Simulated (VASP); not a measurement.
InGaAs2:

```
CELL_PARAMETERS angstrom
-5.84485 5.84485 0.00000
-5.84485 0.00000 5.84485
0.00000 5.84485 5.84485
ATOMIC_POSITIONS crystal
In 0.00000 0.00000 0.00000
In 0.50000 0.00000 0.00000
In 0.00000 0.50000 0.00000
In 0.50000 0.00000 0.50000
Ga 0.00000 0.00000 0.50000
Ga 0.50000 0.50000 0.00000
Ga 0.00000 0.50000 0.50000
Ga 0.50000 0.50000 0.50000
As 0.87500 0.87500 0.37500
As 0.37500 0.87500 0.37500
As 0.87500 0.37500 0.37500
As 0.87500 0.87500 0.87500
As 0.37500 0.37500 0.37500
As 0.37500 0.87500 0.87500
As 0.87500 0.37500 0.87500
As 0.37500 0.37500 0.87500
```

The cell was built by a generator and needn't be a form met in nature.

* Program: VASP 6.6.1
* Task: relaxation of cell and atoms
* Functional: PBEsol
* Potentials or basis: VASP PAW PBE potentials, release 64 (In_d, Ga_d, As)
* Cutoff: 600 eV
* k mesh: 6 × 6 × 6
* Occupations: gaussian, width 0.03 eV
* Spin: no spin polarisation

At the start: pressure 2.0 GPa; volume 24.96 Å³/atom.

Q: Where does the relaxation end?

A: Over 9 steps the energy falls by 37.3 meV/atom and the volume is 25.43 Å³/atom (+1.9 %); space group Ima2 (No. 46, to 0.05 Å).

The path:
```tsv
step	energy change (eV)	largest force (eV/Å)	pressure (GPa)	volume (Å³)
1	0.0000	1.3897	1.95	399.35
2	-0.4659	0.5102	-1.26	417.20
3	-0.4713	0.4328	-1.56	419.33
4	-0.5916	0.1120	-0.14	407.98
5	-0.5928	0.1122	0.05	406.70
6	-0.5928	0.1146	0.02	406.95
7	-0.5954	0.0463	-0.02	407.03
8	-0.5959	0.0346	-0.03	407.09
9	-0.5962	0.0100	0.01	406.80
```

Final structure:
```cif
data_structure
_symmetry_space_group_name_H-M 'P 1'
_symmetry_Int_Tables_number 1
_cell_length_a 8.3193
_cell_length_b 8.3145
_cell_length_c 8.3145
_cell_angle_alpha 60.080
_cell_angle_beta 59.981
_cell_angle_gamma 59.981
_cell_volume 406.80
loop_
_atom_site_label
_atom_site_type_symbol
_atom_site_fract_x
_atom_site_fract_y
_atom_site_fract_z
_atom_site_occupancy
In1 In 0.99927 0.00073 0.00073 1
In2 In 0.49927 0.00073 0.00073 1
In3 In 0.00005 0.49891 0.00098 1
In4 In 0.50005 0.00098 0.49891 1
Ga1 Ga 0.00016 0.99995 0.49972 1
Ga2 Ga 0.50016 0.49972 0.99995 1
Ga3 Ga 0.99986 0.50014 0.50014 1
Ga4 Ga 0.49986 0.50014 0.50014 1
As1 As 0.88481 0.86525 0.38486 1
As2 As 0.36508 0.86525 0.38486 1
As3 As 0.87047 0.37027 0.38880 1
As4 As 0.88030 0.88013 0.85928 1
As5 As 0.37047 0.38880 0.37027 1
As6 As 0.38030 0.85928 0.88013 1
As7 As 0.86508 0.38486 0.86525 1
As8 As 0.38481 0.38486 0.86525 1
```

Caveat: the PAW data sets were made with another functional, which shifts forces and pressure a little.

The PBEsol cell relaxation behind this (16 atoms in its input) took 74 min of wall time on one NVIDIA H100 GPU, with one MPI rank of AMD EPYC 7R13 (Zen 3). The command was `mpirun -np 1 vasp_std > vasp.out`. The host and GPU were shared, so the time is rough.
